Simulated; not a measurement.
Input and command of a calculation (plane waves; scalar-relativistic PAW potentials unless the input names others):

```yaml
crystal:
  lattice:
    - [-2.5770240905, 2.5770240905, 2.5770240905]
    - [2.5770240905, -2.5770240905, 2.5770240905]
    - [2.5770240905, 2.5770240905, -2.5770240905]
  atoms:
    - { symbol: W, position: [0.0, 0.0, 0.0], spin: 0.93 }
    - { symbol: F, position: [0.4294857121, 0.4294857121, 0.4294857121] }
    - { symbol: F, position: [0.5705142879, 0.0, 0.0] }
    - { symbol: F, position: [0.0, 0.0, 0.5705142879] }
    - { symbol: F, position: [0.0, 0.5705142879, 0.0] }
basis:
  ecutwfc: 420
kpoints:
  mp_grid: { grid: [8, 8, 8] }
hamiltonian:
  xc: pbe
scf:
  occupations: { method: tetrahedron_uncorrected }
  mixing: { preconditioner: local_kerker }
output:
  forces: true
  eigenvalues: true
  stress: true
magnetization:
  spin_polarized: true
```

```bash
dft run input.yaml --threads 1 --pin off --max-ram 2560MiB --backend cpu --events-out ev --progress --plain --runs-dir out
```

Abridged log:
```
Basis set: ecut = 420 eV, 1409 PW (Γ), exchange–correlation on 60×60×60 points (8 copies of the dense FFT grid, shifted against one another)
Bands: 27, of which v1, the nominal top of the filled ones, is band 21 counted from 1 (20 counted from 0)
Symmetry: 24 space group operations
k-points: 29 of 512 (time reversal used)
SCF iter   1: F=—  HF=-13617.095344 eV  |F-HF|=—  |Δ(HF+E_count)|=         —  Δρ=4.35e-2 (↑4.35e-2 ↓2.72e-2) dr2=9.28e-1  dr2_m=2.97e-1  M=1.616 μB ∫|m|=1.625 μB  β_m=1.00  ethr=2.21e-3  ⟨swp⟩=1.0  Hψ=8820  notcnv=0
SCF iter   2: F=—  HF=-13617.491568 eV  |F-HF|=—  |Δ(HF+E_count)|=   3.96e-1  Δρ=2.81e-2 (↑2.81e-2 ↓1.94e-2) dr2=5.13e-1  dr2_m=7.23e-2  M=2.000 μB ∫|m|=2.024 μB  β_m=1.00  ethr=2.21e-3  ⟨swp⟩=2.4  Hψ=2271  notcnv=0
SCF iter   3: F=—  HF=-13617.552416 eV  |F-HF|=—  |Δ(HF+E_count)|=   6.08e-2  Δρ=5.27e-3 (↑5.27e-3 ↓4.68e-3) dr2=2.51e-2  dr2_m=6.21e-4  M=2.000 μB ∫|m|=2.038 μB  β_m=1.00  ethr=1.22e-3  ⟨swp⟩=2.8  Hψ=3201  notcnv=0  defer=29
SCF iter   4: F=—  HF=-13617.569377 eV  |F-HF|=—  |Δ(HF+E_count)|=   1.70e-2  Δρ=1.66e-3 (↑1.49e-3 ↓1.66e-3) dr2=5.75e-3  dr2_m=9.27e-5  M=2.000 μB ∫|m|=2.041 μB  β_m=1.00  ethr=5.98e-5  ⟨swp⟩=2.1  Hψ=2879  notcnv=0  defer=73
SCF iter   5: F=—  HF=-13617.576508 eV  |F-HF|=—  |Δ(HF+E_count)|=   7.13e-3  Δρ=1.35e-3 (↑1.29e-3 ↓1.35e-3) dr2=1.28e-3  dr2_m=4.22e-6  M=2.000 μB ∫|m|=2.042 μB  β_m=1.00  ethr=1.37e-5  ⟨swp⟩=2.4  Hψ=2490  notcnv=0  defer=73
SCF iter   6: F=—  HF=-13617.581243 eV  |F-HF|=—  |Δ(HF+E_count)|=   4.73e-3  Δρ=1.71e-4 (↑1.71e-4 ↓1.25e-4) dr2=1.77e-5  dr2_m=2.91e-6  M=2.000 μB ∫|m|=2.042 μB  β_m=0.30  ethr=3.06e-6  ⟨swp⟩=2.6  Hψ=2840  notcnv=0  defer=73
Mixer restart at iter 6: flushing history
spin-set hold released at iteration 6 (site moments contracting): the magnetisation degrees of freedom join the quasi-Newton model from the next iteration; the mixer history was flushed
SCF iter   7: F=—  HF=-13617.583041 eV  |F-HF|=—  |Δ(HF+E_count)|=   1.80e-3  Δρ=1.47e-4 (↑1.47e-4 ↓9.94e-5) dr2=1.06e-5  dr2_m=4.13e-6  M=2.000 μB ∫|m|=2.042 μB  β_m=0.65  ethr=4.20e-8  ⟨swp⟩=2.6  Hψ=3079  notcnv=0  defer=73
SCF iter   8: F=—  HF=-13617.584827 eV  |F-HF|=—  |Δ(HF+E_count)|=   1.79e-3  Δρ=5.86e-5 (↑5.86e-5 ↓5.53e-5) dr2=3.88e-7  dr2_m=1.94e-6  M=2.000 μB ∫|m|=2.043 μB  β_m=0.82  ethr=2.53e-8  ⟨swp⟩=3.1  Hψ=3352  notcnv=0  defer=73
SCF iter   9: F=—  HF=-13617.584820 eV  |F-HF|=—  |Δ(HF+E_count)|=   7.05e-6  Δρ=1.91e-5 (↑1.51e-5 ↓1.91e-5) dr2=4.67e-8  dr2_m=1.76e-7  M=2.000 μB ∫|m|=2.043 μB  β_m=0.91  ethr=2.38e-10  ⟨swp⟩=7.0  Hψ=6007  notcnv=0
SCF iter  10: F=-13617.584820 eV  HF=-13617.584820 eV  |F-HF|=1.29e-8  |Δ(HF+E_count)|=   8.32e-8  Δρ=3.67e-6 (↑3.67e-6 ↓2.25e-6) dr2=1.49e-8  dr2_m=6.02e-10  M=2.000 μB ∫|m|=2.043 μB  ethr=1.11e-10  ⟨swp⟩=3.9  Hψ=4648  notcnv=0
SCF 1 converged in 10 iterations: F = -13617.584820 eV  dr2 = 1.49e-8
SCF converged after 10 iterations
Magnetization: 2.0000 μB (22.0000 up, 20.0000 down)
Absolute magnetization: 2.0491 μB (∫|ρ↑−ρ↓|, with the PAW one-centre terms)
Spin contamination: 0.0037 ħ² per cell (⟨S²⟩ above its minimum at these occupations)
Per-site moments (μB) at R_I (Å): [(0.84569512, 0.79077290), (0.06388998, 0.79077290), (0.06388998, 0.79077290), (0.06388998, 0.79077290), (0.06388998, 0.79077290)]
Free energy (F): -13617.584820 eV
Harris-Foulkes:  -13617.584820 eV  (|F-HF|=1.29e-8)
Internal energy: -13617.584820 eV  (E = F + TS)
E sigma→0 (E₀):  -13617.584820 eV
Fermi energy:    7.228411 eV
--- Forces (eV/Å), atoms counted from 1 ---
  atom   1  W      0.00000000     0.00000000     0.00000000
  atom   2  F      0.00596946     0.00596946     0.00596946
  atom   3  F      0.00596946    -0.00596946    -0.00596946
  atom   4  F     -0.00596946    -0.00596946     0.00596946
  atom   5  F     -0.00596946     0.00596946    -0.00596946
--- Stress (GPa, compression-positive) ---
       -0.017581       0.000000       0.000000
        0.000000      -0.017581       0.000000
        0.000000       0.000000      -0.017581
  P = ⅓ Tr σ = -0.0176 GPa (-0.176 kbar)
```

Apart from outputs, empty bands and the relaxation, which only the reference makes, the input differs from a reference run on usual settings in scf.mixing.preconditioner: not typed → "local_kerker"; scf.occupations.width: 0.02 → not typed; scf.occupations.method: "gaussian" → "tetrahedron_uncorrected". The reference, at the same geometry, ended its own course with pressure -0.02 GPa, largest force 0.010 eV/Å, gap on the mesh 0.72 eV. This run converged in 10 SCF iterations with an energy at zero smearing within 0.01 meV/atom of the reference's, pressure -0.02 GPa, largest force 0.010 eV/Å, gap on the mesh 0.72 eV.

The run took 14 s on 1 thread of Arm Neoverse V2, on a shared host, peak memory 0.38 GiB.